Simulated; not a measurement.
Theory: DFT PBE, scalar-relativistic, plane waves, PAW. Settings: cutoff 420 eV, Γ-centred meshes spaced at most about 0.3 Å⁻¹, and about 0.25 Å⁻¹ or finer for metals (2π included), Gaussian smearing. Spin is collinear in cells that carry moments; the others ran without spin or lost their moments.

These are static total energies at zero pressure.

Compare these two cells of Zn2NiO4, each relaxed at this level.

A. (parallel moments up to 1.8 μB)

```
Zn Ni O
1.0
     0.00000    4.22263    4.22263
     4.22263    0.00000    4.22263
     4.22263    4.22263    0.00000
Zn Ni O
4 2 8
Direct
  0.62500 0.12500 0.12500
  0.12500 0.62500 0.12500
  0.12500 0.12500 0.12500
  0.12500 0.12500 0.62500
  0.50000 0.50000 0.50000
  0.75000 0.75000 0.75000
  0.37258 0.88227 0.37258
  0.37258 0.37258 0.88227
  0.88227 0.37258 0.37258
  0.37258 0.37258 0.37258
  0.87742 0.36773 0.87742
  0.36773 0.87742 0.87742
  0.87742 0.87742 0.87742
  0.87742 0.87742 0.36773
```

B. (no moments)

```
Zn Ni O
1.0
    -2.91337    2.94239    4.30423
     2.91337   -2.94239    4.30423
     2.91337    2.94239   -4.30423
Zn Ni O
4 2 8
Direct
  0.39538 0.14538 0.25000
  0.60462 0.85462 0.75000
  0.00000 0.00000 0.50000
  0.00000 0.50000 0.00000
  0.00000 0.50000 0.50000
  0.50000 0.50000 0.00000
  0.25188 0.28332 0.53144
  0.79514 0.28047 0.51466
  0.25188 0.72044 0.96856
  0.26581 0.28047 0.98534
  0.73419 0.71953 0.01466
  0.20486 0.71953 0.48534
  0.74812 0.71668 0.46856
  0.74812 0.27957 0.03144
```

**Question.** Which placement of the atoms is lower in energy, and by how much?

**Answer.** B is lower, by 195 meV/atom. The two share one framework of sites and differ in which element sits where. A has the spinel type, space group Fd-3m (No. 227), 10.8 Å³/atom and no gap on its mesh; B has space group Imma (No. 74), 10.5 Å³/atom and no gap. Counting O atoms around Ni and Zn (those within 1.25 times the shortest such distance or 1.15 times the sum of covalent radii; a slash parts the counts of unlike sites), A has Zn 6, Ni 4 and B has Zn 4/6, Ni 6. Their magnetic states differ too. In A, Zn has 6 O at 2.09 Å; Ni is surrounded by 4 O at 1.86 Å; O has 1 Ni at 1.86 Å and 3 Zn at 2.09 Å. In B, around Zn on a site of symmetry mm2 lie 4 O at 1.94–2.05 Å; Ni has 6 O at 1.89–1.95 Å; O on its first site is surrounded by 2 Ni at 1.95 Å and 2 Zn at 2.05–2.18 Å; 2 more sites not described. Both come from invented guesses.

In such compounds of Ni a zero gap at this level may well be an artefact, since no Hubbard U is applied. A magnetic state wasn't ruled out in cells without spin, among them Imma. The magnetic state reached may not be the lowest. Cells relaxed within their symmetry can be saddle points.
